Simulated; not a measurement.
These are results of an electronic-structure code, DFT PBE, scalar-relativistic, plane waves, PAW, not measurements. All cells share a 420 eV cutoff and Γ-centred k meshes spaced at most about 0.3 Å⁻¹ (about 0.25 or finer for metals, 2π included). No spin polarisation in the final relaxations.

These are static total energies at zero pressure. All come from trial cells, and lower structures may exist.

Question: Order these relaxed structures of TiSi₂N₃ by energy, lowest first, with the energy over the lowest of them.
A.

```
CELL_PARAMETERS angstrom
5.48662 -1.45327 0.00000
5.48662 1.45327 0.00000
-0.78252 0.00000 3.73192
ATOMIC_POSITIONS crystal
Ti 0.51878 0.51878 0.46581
Si 0.15926 0.15926 0.12109
Si 0.82884 0.82884 0.69386
N 0.98255 0.98255 0.92075
N 0.31932 0.31932 0.43141
N 0.69190 0.69190 0.86710
```

B.

```
CELL_PARAMETERS angstrom
-1.47757 1.47757 6.43390
1.47757 -1.47757 6.43390
1.47757 1.47757 -6.43390
ATOMIC_POSITIONS crystal
Ti 0.50000 0.50000 0.00000
Si 0.83329 0.83329 0.00000
Si 0.16671 0.16671 0.00000
N 0.00000 0.00000 0.00000
N 0.67432 0.67432 0.00000
N 0.32568 0.32568 0.00000
```

C.

```
CELL_PARAMETERS angstrom
2.80982 0.00000 0.00000
-1.40491 2.43337 0.00000
0.00000 0.00000 7.70180
ATOMIC_POSITIONS crystal
Ti 0.00000 0.00000 0.50000
Si 0.66667 0.33333 0.83626
Si 0.33333 0.66667 0.16374
N 0.33333 0.66667 0.72215
N 0.66667 0.33333 0.27785
N 0.00000 0.00000 0.00000
```

Answer: A (0 meV/atom), C (192 meV/atom), B (506 meV/atom). Forms: A Cm; C Ti and Si ordered on rock salt sites, P-3m1; B Ti and Si ordered on rock salt sites, I4/mmm. Counting N atoms around Si and Ti (those within 1.25 times the shortest such distance or 1.15 times the sum of covalent radii; a plus sign parts nearer from farther groups): A has Ti 6, Si 4; C has Ti 6, Si 3+3; B has Ti 6, Si 6.

Cells relaxed within their symmetry can be saddle points. The Cm cell of TiSi2N3 came from shaking the I4/mmm one. Some structure types and database cells were kept out of the candidates from the start, so a known form may be missing.

Timing: 3 of the runs behind this (PBE cell relaxation; inputs of 6 atoms) needed 36 s to 7.2 min of wall time each, on one thread of Intel Xeon 6975P-C (Granite Rapids). Launch command: `dft run input.yaml --threads 1 --pin off --max-ram 2560MiB --backend cpu --events-out ev --progress --plain --runs-dir out`. The hosts were shared, so the times are rough. The program was a development build.
